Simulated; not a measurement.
## Calculated ¹⁷O NMR of the central transition for KHO

Cell: a COD entry, ions relaxed with PBE at fixed cell.

Space group P2_1/c (No. 14); a = 5.9030, b = 3.9420, c = 7.9219 Å, β = 113.95°.

| site | Wyckoff | site symmetry | x | y | z |
| --- | --- | --- | --- | --- | --- |
| K | 4e | 1 | 0.2846 | 0.7452 | 0.0642 |
| H | 4e | 1 | 0.9269 | 0.8768 | 0.2335 |
| O | 4e | 1 | 0.7877 | 0.7250 | 0.2165 |

One atom of each set is listed.

All values are calculated (DFT, r2SCAN, plane waves and PAW, scalar-relativistic, 500 eV cutoff, Γ-centred 4×6×3 k-points, Fermi–Dirac smearing 0.02 eV), not measured.

¹⁷O has I = 5/2 and Q = -25.58 mb (Pyykkö 2018); at 14.1 T its Larmor frequency is ν₀ = 81.4 MHz. Only the quadrupole interaction is simulated: positions count from each site's isotropic chemical shift, and J coupling is left out, as are shift anisotropy and dipolar coupling, which fast spinning averages.

Simulated pattern of one O site (fast magic-angle spinning, Gaussian broadening 0.3 kHz):

| offset (kHz) | height |
| --- | --- |
| -11.89 | 0 |
| -11.54 | 1 |
| -11.18 | 5 |
| -10.82 | 5 |
| -10.47 | 5 |
| -10.11 | 5 |
| -9.75 | 6 |
| -9.40 | 6 |
| -9.04 | 6 |
| -8.68 | 6 |
| -8.33 | 6 |
| -7.97 | 6 |
| -7.61 | 9 |
| -7.26 | 49 |
| -6.90 | 81 |
| -6.54 | 55 |
| -6.19 | 45 |
| -5.83 | 41 |
| -5.47 | 38 |
| -5.12 | 37 |
| -4.76 | 37 |
| -4.40 | 37 |
| -4.05 | 38 |
| -3.69 | 39 |
| -3.33 | 41 |
| -2.98 | 45 |
| -2.62 | 52 |
| -2.26 | 65 |
| -1.91 | 100 |
| -1.55 | 67 |
| -1.19 | 5 |
| -0.83 | 0 |

Question: Which |C_Q| and η does the pattern imply?

Answer: The pattern spans 9.98 kHz before broadening and its centre of gravity is at -4.57 kHz, which fixes P_Q; the places of the horns and steps fix η. That gives P_Q = 7.88 MHz, |C_Q| = 7.87 MHz and η = 0.06. The sign of C_Q can't be read from the pattern.

At O V_zz points along its bond to H (within 1°).

The largest force is 0.4 eV/Å, so the atoms aren't at the calculated equilibrium and relaxing them would move these values.

The run behind this (12 atoms in its input) took 17 s (wall time) on one thread of Intel Xeon 6975P-C (Granite Rapids). Command: `dft run input.yaml --threads 1 --pin off --max-ram 2560MiB --backend cpu --events-out ev --progress --plain --runs-dir out`. The host was shared, and the program was a development build.
